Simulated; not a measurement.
Cl started in the widest void in wurtzite GaN, 97 atoms, charge −1

All numbers come from an electronic-structure code (PAW, plane waves, no spin–orbit coupling) at the single k point (¼, ¼, ¼) without its symmetry partners. The atoms were relaxed with PBEsol in a fixed cell; other functionals are single points on those atoms unless said otherwise. The valence top and gap of the host come from its small cell on a dense mesh, with the band extrema sought between the mesh points, lined up by the mean potential, PBEsol gap 1.87 eV, HSE06 gap 3.19 eV. The charge correction uses an assumed dielectric constant of 9.5.

Cell: a = 9.548 Å, b = 11.025 Å, c = 10.371 Å, α = 90.00°, β = 90.00°, γ = 90.00°.

Nearest atoms after relaxation, from the placed atom (for vacancies from the middle of the vacant sites): Ga at 2.19 Å, Ga at 2.21 Å, Ga at 2.21 Å, N at 2.34 Å, N at 2.35 Å, N at 2.35 Å, Ga at 2.43 Å, Ga at 2.44 Å.

Chemical potentials μ are those of reference phases of the elements at zero temperature by the same functional (the usual solids, diamond for C, grey Sn, and the molecules H2, N2, O2, F2, Cl2, Br2 and S8).

| functional | E(defect) − E(host) − Σ nμ + q·E_VBM (eV) | monopole (eV) | alignment (eV) | formation energy at E_F = VBM (eV) | moment (μB) | wall time, shared host |
| --- | --- | --- | --- | --- | --- | --- |
| PBEsol | 9.44 | 0.21 | -0.13 | 9.52 | 0 (no spin) | 20 s on NVIDIA H100 (relaxation) |

Problem. Estimate the formation energy and moment that HSE06 gives on these atoms.

Solution. 11.22 eV at E_F = VBM (11.13 eV before the monopole term 0.21 eV and the alignment -0.12 eV), moment 0 (no spin).

HSE06 one-electron levels near the gap (the ten most localised at most), from the host's valence top, not corrected for the charge's images:

| level (eV) | spin | filling | atoms sharing it | element of the atom with most weight |
| --- | --- | --- | --- | --- |
| -0.15 | both | 2.00 | 48.9 | spread |
| -0.06 | both | 2.00 | 53.2 | spread |
| 0.48 | both | 2.00 | 11.3 | Cl |
| 0.61 | both | 2.00 | 9.7 | Cl |
| 0.72 | both | 2.00 | 9.5 | Cl |

All elements are taken at their own reference at once; growth conditions shift these energies, within the limits that competing phases set.

One k point and a cell of this size can leave errors of several tenths of an eV in such numbers.
